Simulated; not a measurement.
An input:

```yaml
crystal:
  lattice:
    - [-2.7853128701, 2.7843210294, 1.1874484674]
    - [2.7843210294, -2.7853128701, 1.1874484674]
    - [1.4794628354, 1.4794628354, -1.1892650255]
  atoms:
    - { symbol: Fe, position: [0.9999754054, 2.45946e-05, 1.0], spin: -0.298 }
    - { symbol: Fe, position: [0.7500245946, 0.2499754054, 0.5], spin: -0.298 }
hamiltonian:
  xc: lda
  pseudopotentials:
    kind: paw
    paw:
      Fe: "pseudopotentials/Fe.paw"
basis:
  ecutwfc: 420
  fft_grid_basis: typed
kpoints:
  mp_grid: { grid: [26, 26, 24], shift: [0, 0, 0] }
magnetization:
  spin_polarized: true
scf:
  occupations: { method: fermi_dirac, width: 0.05 }
```

Output

```
Warning: the record states the generating functional pbe (its physics header spells it `PBE`), which answers neither for hamiltonian.xc's functional nor for the lda family's — results may be inconsistent (PPs are generated against a specific XC)
Engine: dft, x86_64-unknown-linux-gnu
Pseudopotentials: kind: paw
Pseudopotential: Fe, paw, valence charge 16, recommended cutoff 420 eV (normal) 
Functional definition: SPW92
  exchange = slater_x
  correlation = pw_c
Crystal: 2 atoms, lattice volume = 19.563 Å³
Basis set: ecut = 420 eV, 365 PW (Γ)
Bands: 21, of which v1, the nominal top of the filled ones, is band 16 counted from 1 (15 counted from 0)
Symmetry: 4 space group operations
Space group: C2/c (ITA 15), of the structure as read, at distance tolerance 2.7e-5 Å
Magnetic group: BNS 15.85 (UNI 92), of the structure as read, at distance tolerance 2.7e-5 Å
k-points: 4227 of 16224
Non-local potential: Fe, projectors of the file, l = 0: 3, l = 1: 2, l = 2: 3, l = 3: 1
PAW form: soft (Blöchl's): semilocal exchange-correlation on the pseudo side does not see the compensation charge
PAW frozen core: Fe, regenerated for the run's functional, and the local potential with it (the file was generated under x = pbe(κ = 0.804, μ = 0.2195149727645171), c = pbe(β = 0.06672455060314922))
PAW one-centre angular grid: Fe, 590 points (default); XC on 64 Gauss nodes
Initial density: superposition of atomic densities (chi_scale 0.1, normalization cell)
Starting moments: Σ|m| = 0.596 μB on 2 of 2 sites
Initial wavefunctions: pseudopotential atomic-orbital guess
Functional: x = slater, c = lda
SCF iter   1: F=—  HF=-8839.942235 eV  |F-HF|=—  |Δ(HF+E_count)|=         —  Δρ=1.20e-1 (↑8.14e-2 ↓1.20e-1)  dr2=4.80e0  dr2_m=9.13e-2  M=-0.200 μB ∫|m|=0.203 μB  β_m=0.30  ethr=3.10e-3  ⟨swp⟩=4.7  Hψ=674576  notcnv=0
Mixer restart at iter 1: flushing history
SCF iter   2: F=—  HF=-8838.177906 eV  |F-HF|=—  |Δ(HF+E_count)|=    1.76e0  Δρ=4.03e-2 (↑3.39e-2 ↓4.03e-2)  dr2=6.95e-1  dr2_m=9.80e-3  M=-0.365 μB ∫|m|=0.366 μB  β_m=0.38  ethr=3.10e-3  ⟨swp⟩=3.3  Hψ=392446  notcnv=0  defer=416
SCF iter   3: F=—  HF=-8838.827751 eV  |F-HF|=—  |Δ(HF+E_count)|=   6.50e-1  Δρ=1.08e-2 (↑6.59e-3 ↓1.08e-2)  dr2=1.11e-2  dr2_m=7.40e-3  M=-0.464 μB ∫|m|=0.467 μB  β_m=0.56  ethr=2.17e-3  ⟨swp⟩=2.0  Hψ=275006  notcnv=0  defer=416
SCF iter   4: F=—  HF=-8839.543246 eV  |F-HF|=—  |Δ(HF+E_count)|=   7.15e-1  Δρ=8.00e-3 (↑7.96e-3 ↓8.00e-3)  dr2=3.30e-2  dr2_m=3.12e-4  M=-0.434 μB ∫|m|=0.439 μB  β_m=0.78  ethr=3.47e-5  ⟨swp⟩=3.1  Hψ=402177  notcnv=0  defer=359
SCF iter   5: F=—  HF=-8839.701944 eV  |F-HF|=—  |Δ(HF+E_count)|=   1.59e-1  Δρ=4.58e-3 (↑4.58e-3 ↓3.31e-3)  dr2=8.64e-3  dr2_m=1.07e-4  M=-0.396 μB ∫|m|=0.401 μB  β_m=0.89  ethr=3.47e-5  ⟨swp⟩=3.0  Hψ=351102  notcnv=0  defer=292
SCF iter   6: F=—  HF=-8839.721946 eV  |F-HF|=—  |Δ(HF+E_count)|=   2.00e-2  Δρ=2.37e-3 (↑2.24e-3 ↓2.37e-3)  dr2=3.11e-5  dr2_m=9.46e-4  M=-0.344 μB ∫|m|=0.349 μB  β_m=0.88  ethr=2.70e-5  ⟨swp⟩=2.4  Hψ=330538  notcnv=0  defer=209
...
iter 30 did not close the SCF: its close was put off for a magnetic moment that had not settled (scf_convergence_deferred on its scf_iter line)
SCF iter  30: F=-8839.722025 eV  HF=-8839.722025 eV  |F-HF|=9.68e-9  |Δ(HF+E_count)|=   1.96e-6  Δρ=1.70e-5 (↑1.70e-5 ↓1.50e-5)  dr2=2.43e-8  dr2_m=3.19e-8  M=-0.089 μB ∫|m|=0.090 μB  β_m=1.00  ethr=5.37e-11  ⟨swp⟩=1.5  Hψ=733552  notcnv=0
iter 31 did not close the SCF: its close was put off for a magnetic moment that had not settled (scf_convergence_deferred on its scf_iter line)
SCF iter  31: F=-8839.722026 eV  HF=-8839.722026 eV  |F-HF|=7.44e-8  |Δ(HF+E_count)|=   1.70e-6  Δρ=1.86e-5 (↑1.86e-5 ↓1.73e-5)  dr2=7.64e-8  dr2_m=1.31e-8  M=-0.060 μB ∫|m|=0.061 μB  β_m=0.78  ethr=5.37e-11  ⟨swp⟩=1.6  Hψ=743964  notcnv=0
iter 32 did not close the SCF: its close was put off for a magnetic moment that had not settled (scf_convergence_deferred on its scf_iter line)
SCF iter  32: F=-8839.722027 eV  HF=-8839.722027 eV  |F-HF|=3.54e-8  |Δ(HF+E_count)|=   7.77e-7  Δρ=1.82e-5 (↑1.82e-5 ↓9.99e-6)  dr2=3.47e-8  dr2_m=5.72e-9  M=-0.039 μB ∫|m|=0.039 μB  β_m=0.89  ethr=5.37e-11  ⟨swp⟩=1.5  Hψ=725980  notcnv=0
iter 33 did not close the SCF: its close was put off for a magnetic moment that had not settled (scf_convergence_deferred on its scf_iter line)
SCF iter  33: F=-8839.722027 eV  HF=-8839.722027 eV  |F-HF|=1.73e-8  |Δ(HF+E_count)|=   3.74e-8  Δρ=1.47e-5 (↑1.47e-5 ↓7.28e-6)  dr2=1.85e-8  dr2_m=5.89e-9  M=-0.040 μB ∫|m|=0.040 μB  β_m=0.94  ethr=5.37e-11  ⟨swp⟩=1.1  Hψ=524954  notcnv=0
iter 34 did not close the SCF: its close was put off for a magnetic moment that had not settled (scf_convergence_deferred on its scf_iter line)
SCF iter  34: F=-8839.722027 eV  HF=-8839.722028 eV  |F-HF|=2.39e-8  |Δ(HF+E_count)|=   2.97e-7  Δρ=1.04e-5 (↑1.04e-5 ↓5.84e-6)  dr2=2.66e-8  dr2_m=2.92e-9  M=-0.028 μB ∫|m|=0.028 μB  β_m=0.73  ethr=5.37e-11  ⟨swp⟩=1.4  Hψ=711596  notcnv=0
iter 35 did not close the SCF: its close was put off for a magnetic moment that had not settled (scf_convergence_deferred on its scf_iter line)
SCF iter  35: F=-8839.722028 eV  HF=-8839.722028 eV  |F-HF|=8.55e-9  |Δ(HF+E_count)|=   1.77e-7  Δρ=9.06e-6 (↑9.06e-6 ↓5.17e-6)  dr2=8.20e-9  dr2_m=1.15e-9  M=-0.016 μB ∫|m|=0.016 μB  β_m=0.59  ethr=5.37e-11  ⟨swp⟩=1.4  Hψ=706794  notcnv=0
iter 36 did not close the SCF: its close was put off for a magnetic moment that had not settled (scf_convergence_deferred on its scf_iter line)
SCF iter  36: F=-8839.722028 eV  HF=-8839.722028 eV  |F-HF|=3.62e-10  |Δ(HF+E_count)|=   8.41e-8  Δρ=2.16e-6 (↑2.16e-6 ↓1.15e-6)  dr2=4.12e-10  dr2_m=1.17e-10  M=-0.004 μB ∫|m|=0.004 μB  β_m=0.79  ethr=2.56e-11  ⟨swp⟩=1.5  Hψ=717855  notcnv=0
SCF iter  37: F=-8839.722028 eV  HF=-8839.722028 eV  |F-HF|=2.55e-11  |Δ(HF+E_count)|=   5.88e-9  Δρ=4.96e-7 (↑4.96e-7 ↓2.81e-7)  dr2=2.47e-11  dr2_m=6.40e-12  M=-0.001 μB ∫|m|=0.001 μB  ethr=1.29e-12  ⟨swp⟩=1.5  Hψ=728654  notcnv=0
SCF 3 converged in 37 iterations: F = -8839.722028 eV  dr2 = 2.47e-11
at 1 of the mixer's solves, the last at iteration 6, it left a direction of its history that read negative out of its fit and stepped the other way along it
SCF converged after 17 iterations
Magnetization: 0.0018 μB (16.0009 up, 15.9991 down)
Absolute magnetization: 0.0018 μB (∫|ρ↑−ρ↓|, with the PAW one-centre terms)
Spin contamination: 0.0000 ħ² per cell (⟨S²⟩ above its minimum at these occupations)
Per-site moments (μB) at R_I (Å): [(0.0008696962574413965, 0.9517491347355524), (0.0008696962574412395, 0.9517491347355524)]
Free energy (F): -8839.722028 eV
Harris-Foulkes:  -8839.722028 eV  (|F-HF|=9.88e-9)
Internal energy: -8839.693150 eV  (E = F + TS)
E sigma→0 (E₀):  -8839.707589 eV
Entropy (-TS):   -0.028878 eV (-14.439 meV/atom)
Fermi energy:    21.735722 eV
--- Per-component energies (eV) ---
  E_band       = -325.257283
  E_kinetic    = 715.369734
  E_local      = -3772.401831  (includes V_loc(G=0)·N_el)
  E_nonlocal   = 436.010383
  E_hartree    = 1598.080515
  E_xc         = -238.830649
  E_vxc        = -309.164045  (∫ρ·V_xc dr)
  E_paw        = -2607.000659  (= ΣΔE_a)
  E_vpaw       = -591.242049  (= ΣTr[D̂ρ^β])
  E_aug_tail   = 0.001633  (compensation charges beyond the density's cutoff)
  E_ewald      = -4971.725346
  E_core_change = 0.803071  (= ΣΔE_core)
  E_smearing   = -0.028878  (= −TS)
  E_closure    = 0.000000  (closes the sum)
  Σ components = -8839.722028   (vs F -8839.722028, Δ=0.00e0)
```

Launched by

```sh
dft run input.yaml --threads 2 --pin off --max-ram 5120MiB --backend cpu --events-out ev --progress --plain --runs-dir out
```

On 2 threads of Intel(R) Xeon(R) 6975P-C (Granite Rapids) (shared host) this took about 430 s of wall time and 830 s of CPU time, with 4 GiB at the peak.
